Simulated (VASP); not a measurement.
# MgCl2 in VASP: the effect of strain

Crystal: MgCl2.

```
CELL_PARAMETERS angstrom
4.27014 0.00000 0.00000
0.00000 4.44806 0.00000
0.00000 0.00000 3.31571
ATOMIC_POSITIONS crystal
Mg 0.00000 0.00000 0.00000
Cl 0.50000 0.00000 0.50000
Cl 0.00000 0.50000 0.50000
```

The cell was built by a generator and needn't be a form met in nature.

The cell isn't the ideal one: strain = -0.04.

Alike in all runs:

| Item | Value |
| --- | --- |
| Program | VASP 6.6.1 |
| Task | single point |
| Functional | PBE |
| Potentials or basis | VASP PAW PBE potentials, release 64 (Mg, Cl) |
| Cutoff | 520 eV |
| k mesh | 6 × 6 × 8 |
| Occupations | fermi-dirac, width 0.05 eV |
| Spin | no spin polarisation |
| Strain kind | uniaxial_x |
| Further INCAR settings | ALGO = Fast; EDIFF = 1e-06; NBANDS = 15 |

```csv
strain,gap on the mesh (eV),pressure (GPa)
-0.04,1.11,2.0
-0.02,1.05,0.8
-0.01,1.02,0.3
0,0.99,-0.2
0.01,0.96,-0.6
0.02,?,?
0.04,0.87,-1.9
```

What does the run with strain 0.02 give?

gap on the mesh 0.93 eV; pressure -1.1 GPa.

Worked out: A straight line through the other rows of the gap on the mesh, of slope -3 eV per unit of strain, gives 0.93 eV, against the run's 0.93. A parabola through the other rows of the pressure, of slope -42.5 GPa per unit of strain there, gives -1.1 GPa, against the run's -1.1.

A k mesh can miss the band edges.

Time and hardware: 7 timed runs behind this (PBE single point; inputs of 3 atoms) took 96 s to 3.1 min of wall time each (median 2.4 min), on one MPI rank of AMD EPYC 7R43 (Zen 3). Launch command: `mpirun -np 1 vasp_std > vasp.out`. The hosts were shared, so the times are rough.
